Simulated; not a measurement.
Theory: DFT PBE, scalar-relativistic, plane waves, PAW. All cells share a 420 eV cutoff and Γ-centred k meshes spaced about 0.3 Å⁻¹ or finer (0.25 for metals, 2π included). No spin polarisation.

Temperature and zero-point effects are left out.

Two forms of KMgF₃ were relaxed alike.

1.

```yaml
crystal:
  lattice:
    - [3.10889, 0.00000, 0.00000]
    - [0.00000, 3.92382, 0.00000]
    - [-0.61557, 0.00000, 5.65400]
  atoms:
    - { symbol: K, position: [0.00000, 0.50000, 0.00000] }
    - { symbol: Mg, position: [0.00000, 0.00000, 0.50000] }
    - { symbol: F, position: [0.45495, 0.00000, 0.25847] }
    - { symbol: F, position: [0.54505, 0.00000, 0.74153] }
    - { symbol: F, position: [0.00000, 0.50000, 0.50000] }
```

2.

```yaml
crystal:
  lattice:
    - [1.57290, -5.62659, 0.00000]
    - [1.57290, 5.62659, 0.00000]
    - [0.00000, 0.00000, 7.75377]
  atoms:
    - { symbol: K, position: [0.25621, 0.74379, 0.25000] }
    - { symbol: K, position: [0.74379, 0.25621, 0.75000] }
    - { symbol: Mg, position: [0.00000, 0.00000, 0.00000] }
    - { symbol: Mg, position: [0.00000, 0.00000, 0.50000] }
    - { symbol: F, position: [0.95133, 0.04867, 0.25000] }
    - { symbol: F, position: [0.04867, 0.95133, 0.75000] }
    - { symbol: F, position: [0.38442, 0.61558, 0.54179] }
    - { symbol: F, position: [0.61558, 0.38442, 0.04179] }
    - { symbol: F, position: [0.61558, 0.38442, 0.45821] }
    - { symbol: F, position: [0.38442, 0.61558, 0.95821] }
```

Question: Which form is favoured at zero pressure, and by what margin per atom?

Answer: Cell 2 is lower, by 29 meV/atom. Cell 1 has space group P2/m (No. 10), 13.8 Å³/atom and a gap of 6.37 eV on its mesh; cell 2 has space group Cmcm (No. 63), 13.7 Å³/atom and a gap of 6.55 eV. Counting F atoms around K and Mg (those within 1.25 times the shortest such distance or 1.15 times the sum of covalent radii, 1.27 where that leaves under three), cell 1 has K 10, Mg 6 and cell 2 has K 8, Mg 6. Both come from trial cells of a structure search, whose lowest cell (cubic perovskite type, Pm-3m, 13.3 Å³/atom) lies 69 meV/atom below the lower of the two. The part of the Crystallography Open Database at hand lists KMgF3 in space group No. 221, which no cell shown has.

Kohn–Sham gaps at this level usually fall short of measured ones. With atoms moved at random, cell 2 came back. Cell 1 had no clear such test and can be a saddle point. Some structure types and database cells were kept out of the candidates from the start, so a known form may be missing.

Time and hardware: 3 of the runs behind this (PBE cell relaxation; inputs of 5 to 10 atoms) needed 13 s to 4.1 min of wall time each, on one thread of Arm Neoverse N1. Launch command: `dft run input.yaml --threads 1 --pin off --max-ram 2560MiB --backend cpu --events-out ev --progress --plain --runs-dir out`. The hosts were shared, so the times are rough. The program was a development build.
